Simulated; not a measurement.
The calculation used an electronic-structure code, DFT PBE, scalar-relativistic, plane waves, PAW. All cells share a 420 eV cutoff and Γ-centred k meshes spaced at most about 0.3 Å⁻¹ (about 0.25 or finer for metals, 2π included). Spin is collinear in cells that carry moments; the others ran without spin or lost their moments.

All energies are static (0 K, no zero-point motion).

Two forms of Ti4Ga were relaxed alike.

A. (no moments)

```yaml
crystal:
  lattice:
    - [5.30359, 0.00000, 0.00000]
    - [-2.65180, 4.59304, 0.00000]
    - [0.00000, 0.00000, 4.99260]
  atoms:
    - { symbol: Ti, position: [0.50000, 0.00000, 0.50000] }
    - { symbol: Ti, position: [0.00000, 0.50000, 0.50000] }
    - { symbol: Ti, position: [0.50000, 0.50000, 0.50000] }
    - { symbol: Ti, position: [0.00000, 0.00000, 0.50000] }
    - { symbol: Ga, position: [0.00000, 0.00000, 0.00000] }
```

B. (parallel moments up to 0.6 μB)

```yaml
crystal:
  lattice:
    - [-2.94124, 2.94124, 2.94124]
    - [2.94124, -2.94124, 2.94124]
    - [2.94124, 2.94124, -2.94124]
  atoms:
    - { symbol: Ti, position: [0.50000, 0.50000, 0.50000] }
    - { symbol: Ti, position: [0.00000, 0.00000, 0.50000] }
    - { symbol: Ti, position: [0.00000, 0.50000, 0.00000] }
    - { symbol: Ti, position: [0.50000, 0.00000, 0.00000] }
    - { symbol: Ga, position: [0.00000, 0.00000, 0.00000] }
```

Task: Which form is favoured at zero pressure, and by what margin per atom?

Result: B is lower, by 0.33 eV/atom. A has space group P6/mmm (No. 191), 24.3 Å³/atom and no gap on its mesh; B has space group Im-3m (No. 229), 20.4 Å³/atom and no gap. Counting all near atoms (those within 1.25 times the shortest distance at each site; a plus sign parts nearer from farther groups; a slash parts the counts of unlike sites), A has Ti 6/8, Ga 2 and B has Ti 2+6, Ga 8. Their magnetic states differ too, which can make part of the margin. The denser one is the lower, and pressure would at first widen the difference. Even the lower one lies +0.60 eV/atom against the reference forms of the elements (uncorrected), so neither is stable at this level. In A, around Ti on a site of symmetry mmm lie 6 Ti at 2.65 Å; Ti on a site of symmetry 6/mmm is surrounded by 2 Ga at 2.50 Å and 6 Ti at 2.65 Å; Ga has 2 Ti at 2.50 Å. In B, Ti is surrounded by 2 Ga at 2.55 Å and 6 Ti at 2.94 Å; Ga is surrounded by 8 Ti at 2.55 Å. Both come from invented guesses. The lowest form computed isn't among them: it has space group Cmmm (No. 65), 18.7 Å³/atom and lies 0.43 eV/atom below the best shown.

Another magnetic order may lie lower. Cells relaxed within their symmetry can be saddle points. Some structure types and database cells were kept out of the candidates from the start, so a known form may be missing.
